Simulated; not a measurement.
CaS in the rocksalt structure, relaxed with r2SCAN. It is cubic, Fm-3m (No. 225); conventional cell a = 5.696 Å, 23.10 Å³ an atom. Ca has 6 S at 2.85 Å; S has 6 Ca at 2.85 Å.

The axes x, y and z are those of this cell:
```
CELL_PARAMETERS angstrom
0.00000 2.84795 2.84795
2.84795 0.00000 2.84795
2.84795 2.84795 0.00000
ATOMIC_POSITIONS crystal
Ca 0.00000 0.00000 0.00000
S 0.50000 0.50000 0.50000
```

Unstrained: PBE gives an indirect gap of 2.363 eV, from Γ to X; the least direct gap is 3.169 eV at X. The r2SCAN gap is indirect, 2.801 eV (Γ to X), below the direct gap of 3.629 eV at X. With HSE06 the valence top lies at Γ and the conduction bottom at X, 3.411 eV higher; the smallest vertical gap, at X, is 4.317 eV. Meshes: PBE 8×8×8, r2SCAN 8×8×8, HSE06 6×6×6. Strains are changes of length per length. After each strain the atoms were relaxed again with r2SCAN within the symmetry that the strain leaves, so tilts or polar shifts that break it weren't tested; points keep the names that they have in the unstrained zone. No spin polarisation and no zero-point or thermal motion.

(1) One strain changed the r2SCAN stress by xx +10.20, yy +10.20, zz 0.00 GPa (compression positive) and the gap by -0.243 eV (PBE), -0.252 eV (r2SCAN), -0.254 eV (HSE06). Which kind of strain was it, and roughly how large?

(2) One strain changed the r2SCAN stress by xx +1.47, yy +1.47, zz +1.47, xy +0.54, xz +0.54, yz +0.54 GPa (compression positive) and the gap by -0.133 eV (PBE), -0.138 eV (r2SCAN), -0.143 eV (HSE06). Which kind of strain was it, and roughly how large?

(3) Apply uniaxial +1.22 % along x, other directions held. How far does the gap move, against the unstrained cell?

Answers

(1) Epitaxial -4.88 % in the xy plane, free normal strain +1.81 %. The pattern of the stress gives the kind; the size needs the stiffness, so it is an estimate.

(2) Uniaxial -2.28 % along [111], other directions held. The pattern of the stress gives the kind; the size needs the stiffness, so it is an estimate.

(3) PBE: the gap goes from 2.363 to 2.386 eV (+0.023 eV). r2SCAN: the gap goes from 2.801 to 2.823 eV (+0.022 eV). HSE06: the gap goes from 3.411 to 3.437 eV (+0.026 eV). The r2SCAN energy rises by 1.4 meV an atom.

The meshes of the hybrids are coarse, so their gaps aren't converged to the digits shown.

Wall time of the runs with 2 atoms in the input: PBE single point (4 runs), 0.62 to 3.9 s each; r2SCAN single point (4 runs), 1.2 to 7.4 s each; HSE06 single point (4 runs), 16 s to 2.6 min each. They ran on 2 to 4 threads (processor not recorded). Launch command of the longest: `dft run input.yaml --threads 2 --pin off --max-ram 2211MiB --backend cpu --events-out ev --progress --plain --runs-dir out`. Each time covers all that its run computed. The program was a development build.
